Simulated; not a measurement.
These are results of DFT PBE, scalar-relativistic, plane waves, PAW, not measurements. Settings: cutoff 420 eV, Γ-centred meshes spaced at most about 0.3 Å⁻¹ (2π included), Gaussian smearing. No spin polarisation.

All energies are static (0 K, no zero-point motion).

Two forms of ZrPb2O4 were relaxed alike.

A.

Space group R-3m:H (No. 166). a = 3.832 Å, b = 3.832 Å, c = 29.522 Å, α = 90.00°, β = 90.00°, γ = 120.00°
```csv
atom,site,symmetry,x,y,z
Zr,3a,-3m,0.0000,0.0000,0.0000
Pb,6c,3m,0.0000,0.0000,0.2346
O,6c,3m,0.0000,0.0000,0.0741
O,6c,3m,0.0000,0.0000,0.3116
```

B.

Space group Fd-3m:1 (No. 227). a = 9.985 Å, b = 9.985 Å, c = 9.985 Å, α = 90.00°, β = 90.00°, γ = 90.00°
```
atom  site  symmetry       x       y       z
  Zr    8a      -43m  0.5000  0.0000  0.5000
  Pb   16d      .-3m  0.1250  0.8750  0.3750
   O   32e       .3m  0.1156  0.8844  0.1156
```

Question: Which is lower in energy, and by how much?

Answer: A is lower, by 64 meV/atom. A has space group R-3m (No. 166), 17.9 Å³/atom and a gap of 2.03 eV on its mesh; B has space group Fd-3m (No. 227), 17.8 Å³/atom and a gap of 1.84 eV. Counting O atoms around Pb and Zr (those within 1.25 times the shortest such distance or 1.15 times the sum of covalent radii, 1.27 where that leaves under three; the shortest distance is added where it exceeds 1.18 times the sum of covalent radii), A has Zr 8, Pb 4 and B has Zr 4, Pb 6 from 2.6 Å. In A, Zr has 8 O at 2.19–2.30 Å; Pb has 4 O at 2.27–2.33 Å; O on its first site has 1 Zr at 2.19 Å, 3 Pb at 2.33 Å and 3 O at 2.70 Å; 1 more site not described. In B, Zr is surrounded by 4 O at 2.00 Å; around Pb lie 6 O at 2.59 Å; around O lie 1 Zr at 2.00 Å and 3 Pb at 2.59 Å. Both come from invented guesses. The lowest form computed isn't among them: it has space group Pbam (No. 55), 17.1 Å³/atom and lies 72 meV/atom below the best shown.

No dispersion correction is applied, so the spacing and binding between layers, chains or molecules are poorly described (R-3m), and this can change margins and order among such cells. Spin–orbit coupling, which can matter for Pb, is left out. Kohn–Sham gaps at this level usually fall short of measured ones. The missing spin–orbit coupling can work the other way here. Cells relaxed within their symmetry can be saddle points. Some types were kept out of the candidates beforehand, so the set may lack a known form.
